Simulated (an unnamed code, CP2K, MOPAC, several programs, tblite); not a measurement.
Energy against volume for Mg2ZnTe3 as one 6-atom ordering (I4/mmm) on the rocksalt lattice, at fixed shape and fractional coordinates, computed by several methods (PBE and r2SCAN, where shown, with plane waves in the unnamed code); the cell shown is that of r2SCAN. With free coordinates or axes held, a curve is too stiff, and on another method's shape its minimum isn't the method's own volume. Space group I4/mmm (No. 139), tetragonal; conventional cell a = 4.156 Å, c = 17.687 Å, 25.46 Å³ an atom. Mg is surrounded by 6 Te at 2.94–3.01 Å; Te is surrounded by 1 Zn at 2.90 Å and 5 Mg at 2.94–3.01 Å; Te is surrounded by 2 Mg at 2.94 Å and 4 Zn at 2.94 Å; Zn is surrounded by 6 Te at 2.90–2.94 Å. The structure was generated, not taken from experiment, and needn't be the ground state; spin polarisation is off. Energies count from each curve's lowest point; fits are third-order Birch-Murnaghan.

```cif
data_structure
_symmetry_space_group_name_H-M 'I4/mmm'
_symmetry_Int_Tables_number 139
_cell_length_a 4.1563
_cell_length_b 4.1563
_cell_length_c 17.6871
_cell_angle_alpha 90.000
_cell_angle_beta 90.000
_cell_angle_gamma 90.000
_cell_volume 305.54
loop_
_atom_site_label
_atom_site_type_symbol
_atom_site_symmetry_multiplicity
_atom_site_Wyckoff_symbol
_atom_site_fract_x
_atom_site_fract_y
_atom_site_fract_z
_atom_site_occupancy
Mg1 Mg 4 e 0.50000 0.50000 0.33389 1
Te1 Te 4 e 0.50000 0.50000 0.16374 1
Te2 Te 2 a 0.00000 0.00000 0.00000 1
Zn1 Zn 2 b 0.50000 0.50000 0.00000 1
```

PM7 (MOPAC), on the shape of the cell shown, as a cluster of 48 atoms at the zone centre:
```
V (Å³/atom)  E (meV/atom)
     22.406          0.00
     23.934        285.10
     25.462        610.98
     26.989        956.56
     28.517       1324.33
```
The lowest point is an end point, so the minimum isn't bracketed.

PBE/DZVP (CP2K), on the shape of the cell shown:
```csv
V (Å³/atom),E (meV/atom)
22.406,122.25
23.934,49.53
25.462,0.00
26.989,14.73
28.517,23.38
```
The points scatter about a smooth fit, so no fit is quoted.

**Question.** GFN1-xTB (tblite), on the shape of the cell shown, as a cluster of 48 atoms at the zone centre, gives

| V (Å³/atom) | E (meV/atom) |
| --- | --- |
| 22.406 | 27.64 |
| 23.934 | 0.00 |
| 25.462 | 12.85 |
| 26.989 | 54.10 |
| 28.517 | 115.42 |

What equilibrium volume and bulk modulus follow?

**Answer.** V₀ = 24.13 Å³ an atom and B₀ = 63 GPa.

**Question.** r2SCAN, on the shape of its own relaxed cell, gives
```
V (Å³/atom)  E (meV/atom)
     23.934         16.83
     24.698          3.98
     25.462          0.00
     26.226          3.58
     26.989         13.60
```
What equilibrium volume and bulk modulus follow?

**Answer.** V₀ = 25.46 Å³ an atom and B₀ = 53 GPa.

light PBE (260 eV, its own mesh), on the shape of the cell shown:
```csv
V (Å³/atom),E (meV/atom)
23.425,52.63
24.443,20.60
25.462,10.10
26.480,0.00
27.499,9.42
28.517,33.34
```
The points scatter about a smooth fit, as a low cutoff and a light mesh can make them, so no fit is quoted.

Wall times, where recorded: PBE single point in the unnamed code (6 runs, 6 atoms), 1.6 to 2.4 s each on 2 threads; r2SCAN single point in the unnamed code (5 runs, 6 atoms), 23 to 27 s each on 2 threads. They ran on Arm Neoverse V1. The times give a sense of scale, and aren't a controlled comparison. The hosts were shared, so the times are rough. The unnamed code was a development build.
